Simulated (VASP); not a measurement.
# SiC: equation of state in MP2

SiC, F-43m (no. 216), 2 atoms in the cell. HF, MP2 total energies; PAW potentials Si_GW, C_GW (PBE set).

k mesh of the Hartree-Fock energy: 4 × 4 × 4; Volumes (share of the given one): 0.92, 0.96, 1, 1.04, 1.08; Algorithm: Laplace-transformed MP2.

## Input

INCAR.step1:
```
SYSTEM = SiC
ISMEAR = 0
SIGMA = 0.01
EDIFF = 1E-7
PREC = Accurate
LASPH = .TRUE.
LREAL = .FALSE.
LCHARG = .FALSE.
ENCUT = 450
GGA = PE
LWAVE = .TRUE.
ALGO = Normal
```

INCAR.step2:
```
SYSTEM = SiC
ISMEAR = 0
SIGMA = 0.01
EDIFF = 1E-6
PREC = Accurate
LASPH = .TRUE.
LREAL = .FALSE.
LCHARG = .FALSE.
ENCUT = 450
GGA = PE
LHFCALC = .TRUE.
AEXX = 1.0
ALDAC = 0.0
AGGAC = 0.0
HFRCUT = -1
PRECFOCK = Fast
ALGO = All
LWAVE = .FALSE.
KPAR = 8
```

INCAR.step3:
```
SYSTEM = SiC
ISMEAR = 0
SIGMA = 0.01
EDIFF = 1E-6
PREC = Accurate
LASPH = .TRUE.
LREAL = .FALSE.
LCHARG = .FALSE.
ENCUT = 450
GGA = PE
LWAVE = .TRUE.
ALGO = Normal
```

INCAR.step4:
```
SYSTEM = SiC
ISMEAR = 0
SIGMA = 0.01
EDIFF = 1E-7
PREC = Accurate
LASPH = .TRUE.
LREAL = .FALSE.
LCHARG = .FALSE.
ENCUT = 450
GGA = PE
LHFCALC = .TRUE.
AEXX = 1.0
ALDAC = 0.0
AGGAC = 0.0
HFRCUT = -1
PRECFOCK = Fast
LORBITALREAL = .TRUE.
ALGO = All
LWAVE = .TRUE.
```

INCAR.step5, as INCAR.step4 but for:
```
- EDIFF = 1E-7
- ALGO = All
+ EDIFF = 1E-8
+ ALGO = Exact
+ NELM = 1
+ NBANDS = 419
```

INCAR.step6, as INCAR.step5 but for:
```
- HFRCUT = -1
- ALGO = Exact
- NELM = 1
- NBANDS = 419
- LWAVE = .TRUE.
+ ALGO = ACFDTRK
+ NOMEGA = 6
+ LMP2LT = .TRUE.
+ KPAR = 4
+ NBANDS = 424
+ LWAVE = .FALSE.
```

INCAR.step11, as INCAR.step6 but for:
```
- ALGO = ACFDTRK
- NOMEGA = 6
- LMP2LT = .TRUE.
- KPAR = 4
- NBANDS = 424
- LWAVE = .FALSE.
+ HFRCUT = -1
+ ALGO = Exact
+ NELM = 1
+ NBANDS = 432
+ LWAVE = .TRUE.
```

INCAR.step12, as INCAR.step11 but for:
```
- HFRCUT = -1
- ALGO = Exact
- NELM = 1
- LWAVE = .TRUE.
+ ALGO = ACFDTRK
+ NOMEGA = 6
+ LMP2LT = .TRUE.
+ KPAR = 4
+ LWAVE = .FALSE.
```

INCAR.step17, as INCAR.step12 but for:
```
- ALGO = ACFDTRK
- NOMEGA = 6
- LMP2LT = .TRUE.
- KPAR = 4
- NBANDS = 432
- LWAVE = .FALSE.
+ HFRCUT = -1
+ ALGO = Exact
+ NELM = 1
+ NBANDS = 459
+ LWAVE = .TRUE.
```

INCAR.step18, as INCAR.step17 but for:
```
- HFRCUT = -1
- ALGO = Exact
- NELM = 1
- NBANDS = 459
- LWAVE = .TRUE.
+ ALGO = ACFDTRK
+ NOMEGA = 6
+ LMP2LT = .TRUE.
+ KPAR = 4
+ NBANDS = 464
+ LWAVE = .FALSE.
```

INCAR.step23, as INCAR.step18 but for:
```
- ALGO = ACFDTRK
- NOMEGA = 6
- LMP2LT = .TRUE.
- KPAR = 4
- NBANDS = 464
- LWAVE = .FALSE.
+ HFRCUT = -1
+ ALGO = Exact
+ NELM = 1
+ NBANDS = 472
+ LWAVE = .TRUE.
```

INCAR.step24, as INCAR.step23 but for:
```
- HFRCUT = -1
- ALGO = Exact
- NELM = 1
- LWAVE = .TRUE.
+ ALGO = ACFDTRK
+ NOMEGA = 6
+ LMP2LT = .TRUE.
+ KPAR = 4
+ LWAVE = .FALSE.
```

INCAR.step29, as INCAR.step24 but for:
```
- ALGO = ACFDTRK
- NOMEGA = 6
- LMP2LT = .TRUE.
- KPAR = 4
- NBANDS = 472
- LWAVE = .FALSE.
+ HFRCUT = -1
+ ALGO = Exact
+ NELM = 1
+ NBANDS = 531
+ LWAVE = .TRUE.
```

INCAR.step30, as INCAR.step29 but for:
```
- HFRCUT = -1
- ALGO = Exact
- NELM = 1
- NBANDS = 531
- LWAVE = .TRUE.
+ ALGO = ACFDTRK
+ NOMEGA = 6
+ LMP2LT = .TRUE.
+ KPAR = 4
+ NBANDS = 536
+ LWAVE = .FALSE.
```

KPOINTS.step1:
```
k-points
0
Gamma
  4 4 4
```

KPOINTS.step3:
```
k-points
0
Gamma
  3 3 3
```

POSCAR.step1:
```
SiC
1.0
    0.0000000000      2.1192710523      2.1192710523
    2.1192710523      0.0000000000      2.1192710523
    2.1192710523      2.1192710523      0.0000000000
Si C
1 1
Direct
    0.0000000000      0.0000000000      0.0000000000
    0.7500000000      0.7500000000      0.7500000000
```

POSCAR.step7:
```
SiC
1.0
    0.0000000000      2.1495504440      2.1495504440
    2.1495504440      0.0000000000      2.1495504440
    2.1495504440      2.1495504440      0.0000000000
Si C
1 1
Direct
    0.0000000000      0.0000000000      0.0000000000
    0.7500000000      0.7500000000      0.7500000000
```

POSCAR.step13:
```
SiC
1.0
    0.0000000000      2.1790000000      2.1790000000
    2.1790000000      0.0000000000      2.1790000000
    2.1790000000      2.1790000000      0.0000000000
Si C
1 1
Direct
    0.0000000000      0.0000000000      0.0000000000
    0.7500000000      0.7500000000      0.7500000000
```

POSCAR.step19:
```
SiC
1.0
    0.0000000000      2.2076743409      2.2076743409
    2.2076743409      0.0000000000      2.2076743409
    2.2076743409      2.2076743409      0.0000000000
Si C
1 1
Direct
    0.0000000000      0.0000000000      0.0000000000
    0.7500000000      0.7500000000      0.7500000000
```

POSCAR.step25:
```
SiC
1.0
    0.0000000000      2.2356225527      2.2356225527
    2.2356225527      0.0000000000      2.2356225527
    2.2356225527      2.2356225527      0.0000000000
Si C
1 1
Direct
    0.0000000000      0.0000000000      0.0000000000
    0.7500000000      0.7500000000      0.7500000000
```

Commands (each step's output is kept before the next begins):
```
cat potpaw_PBE.64/Si_GW/POTCAR potpaw_PBE.64/C_GW/POTCAR > POTCAR
cp INCAR.step1 INCAR
cp KPOINTS.step1 KPOINTS
cp POSCAR.step1 POSCAR
mpirun -np 8 vasp_std > vasp.out
cp INCAR.step2 INCAR
mpirun -np 8 vasp_std > vasp.out
rm WAVECAR CHG
cp INCAR.step3 INCAR
cp KPOINTS.step3 KPOINTS
mpirun -np 8 vasp_std > vasp.out
cp INCAR.step4 INCAR
mpirun -np 8 vasp_std > vasp.out
cp INCAR.step5 INCAR
mpirun -np 8 vasp_std > vasp.out
cp INCAR.step6 INCAR
mpirun -np 8 vasp_std > vasp.out
rm WAVECAR CHG
cp INCAR.step1 INCAR
cp KPOINTS.step1 KPOINTS
cp POSCAR.step7 POSCAR
mpirun -np 8 vasp_std > vasp.out
cp INCAR.step2 INCAR
mpirun -np 8 vasp_std > vasp.out
rm WAVECAR CHG
cp INCAR.step3 INCAR
cp KPOINTS.step3 KPOINTS
mpirun -np 8 vasp_std > vasp.out
cp INCAR.step4 INCAR
mpirun -np 8 vasp_std > vasp.out
cp INCAR.step11 INCAR
mpirun -np 8 vasp_std > vasp.out
cp INCAR.step12 INCAR
mpirun -np 8 vasp_std > vasp.out
rm WAVECAR CHG
cp INCAR.step1 INCAR
cp KPOINTS.step1 KPOINTS
cp POSCAR.step13 POSCAR
mpirun -np 8 vasp_std > vasp.out
cp INCAR.step2 INCAR
mpirun -np 8 vasp_std > vasp.out
rm WAVECAR CHG
cp INCAR.step3 INCAR
cp KPOINTS.step3 KPOINTS
mpirun -np 8 vasp_std > vasp.out
cp INCAR.step4 INCAR
mpirun -np 8 vasp_std > vasp.out
cp INCAR.step17 INCAR
mpirun -np 8 vasp_std > vasp.out
cp INCAR.step18 INCAR
mpirun -np 8 vasp_std > vasp.out
rm WAVECAR CHG
cp INCAR.step1 INCAR
cp KPOINTS.step1 KPOINTS
cp POSCAR.step19 POSCAR
mpirun -np 8 vasp_std > vasp.out
cp INCAR.step2 INCAR
mpirun -np 8 vasp_std > vasp.out
rm WAVECAR CHG
cp INCAR.step3 INCAR
cp KPOINTS.step3 KPOINTS
mpirun -np 8 vasp_std > vasp.out
cp INCAR.step4 INCAR
mpirun -np 8 vasp_std > vasp.out
cp INCAR.step23 INCAR
mpirun -np 8 vasp_std > vasp.out
cp INCAR.step24 INCAR
mpirun -np 8 vasp_std > vasp.out
rm WAVECAR CHG
cp INCAR.step1 INCAR
cp KPOINTS.step1 KPOINTS
cp POSCAR.step25 POSCAR
mpirun -np 8 vasp_std > vasp.out
cp INCAR.step2 INCAR
mpirun -np 8 vasp_std > vasp.out
rm WAVECAR CHG
cp INCAR.step3 INCAR
cp KPOINTS.step3 KPOINTS
mpirun -np 8 vasp_std > vasp.out
cp INCAR.step4 INCAR
mpirun -np 8 vasp_std > vasp.out
cp INCAR.step29 INCAR
mpirun -np 8 vasp_std > vasp.out
cp INCAR.step30 INCAR
mpirun -np 8 vasp_std > vasp.out
```

## Result

- MP2 volume at rest (Å³/atom): 10.34
- MP2 bulk modulus (GPa): 229
- PBE volume at rest (Å³/atom): 10.53
- PBE bulk modulus (GPa): 215
- Hartree-Fock volume at rest (Å³/atom): 10.40
- Hartree-Fock bulk modulus (GPa): 246

Energy against volume (meV/atom, each curve from its lowest point):

| Volume (Å³/atom) | PBE | Hartree-Fock | MP2 total |
|---|---|---|---|
| 9.518 | 74.1 | 64.9 | 53.3 |
| 9.932 | 22.9 | 16.9 | 12.1 |
| 10.35 | 0 | 0 | 0 |
| 10.76 | 0.8 | 8.9 | 11.1 |
| 11.17 | 21.6 | 39.7 | 42.1 |

Limits: The MP2 correlation energy is summed on a 3×3×3 mesh only, so its volume and modulus aren't fully converged.

VASP 6.6.1 took 5712 s on 8 cores (Intel Xeon Platinum 8488C (Sapphire Rapids)), a shared host.
